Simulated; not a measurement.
A relaxed cell of K₂MgGaC₆N₆ is given with its symmetry left out. The cell was found from a structure generator's guess, not taken from experiment.

Level of theory: DFT PBE, scalar-relativistic, plane waves, PAW. Cutoff 420 eV, Γ-centred mesh, Gaussian smearing, no spin polarisation.

```
CELL_PARAMETERS angstrom
0.00000 5.45071 5.45071
5.45071 0.00000 5.45071
5.45071 5.45071 0.00000
ATOMIC_POSITIONS crystal
K 0.25000 0.25000 0.25000
K 0.75000 0.75000 0.75000
Mg 0.50000 0.50000 0.50000
Ga 0.00000 0.00000 0.00000
C 0.80467 0.19533 0.19533
C 0.19533 0.80467 0.19533
C 0.19533 0.19533 0.80467
C 0.19533 0.80467 0.80467
C 0.80467 0.19533 0.80467
C 0.80467 0.80467 0.19533
N 0.69685 0.30315 0.30315
N 0.30315 0.69685 0.30315
N 0.30315 0.30315 0.69685
N 0.30315 0.69685 0.69685
N 0.69685 0.30315 0.69685
N 0.69685 0.69685 0.30315
```

Energies over the elements count from the elements' standard structures at the same level (N₂ as a molecule), with no fitted energy shifts.

Q: Find its symmetry and describe it.

A: Fm-3m (No. 225). Conventional cell: a = 10.901 Å. K is surrounded by 12 N at 3.90 Å and 12 C at 3.90 Å; Mg has 6 N at 2.15 Å; around Ga lie 6 C at 2.13 Å; around C lie 1 N at 1.18 Å, 1 Ga at 2.13 Å, 4 C at 3.01 Å, 1 Mg at 3.32 Å and 4 K at 3.90 Å; N has 1 C at 1.18 Å, 1 Mg at 2.15 Å, 4 N at 3.03 Å, 1 Ga at 3.30 Å and 4 K at 3.90 Å.

Q: How far does it lie from the elements in energy?

A: +0.06 eV/atom. It can't be a ground state, since the elements alone are lower.

Q: Is it a metal?

A: Yes, bands cross the Fermi level on the 6×6×6 mesh.

Q: From what recipe could a structure generator have reached it?

A: One such recipe: cyanide-bridged rock-salt net of two metals, 2 guest cations a cell (Fm-3m, No. 225). Other recipes can lead to the same cell.

The last run used a 6×6×6 mesh for its 16-atom cell and Gaussian smearing of 0.10 eV. An odd number of electrons in the primitive cell allows no gap without spin; a larger cell or a magnetic state could open one. The reference form of C is held partly by dispersion forces, which this level lacks. Symmetry constrained the relaxation, so the result can be a saddle point.

Wall times with 16 atoms in the input, where recorded: PBE single point (3 runs), 19 to 91 s each; PBE cell relaxation (2 runs), 3.5 to 4.2 min each. They ran on one thread of Arm Neoverse N1. Launch command: `dft run input.yaml --threads 1 --pin off --max-ram 2560MiB --backend cpu --events-out ev --progress --plain --runs-dir out`. Each time covers all that its run computed. The hosts were shared with other jobs. The program was a development build.
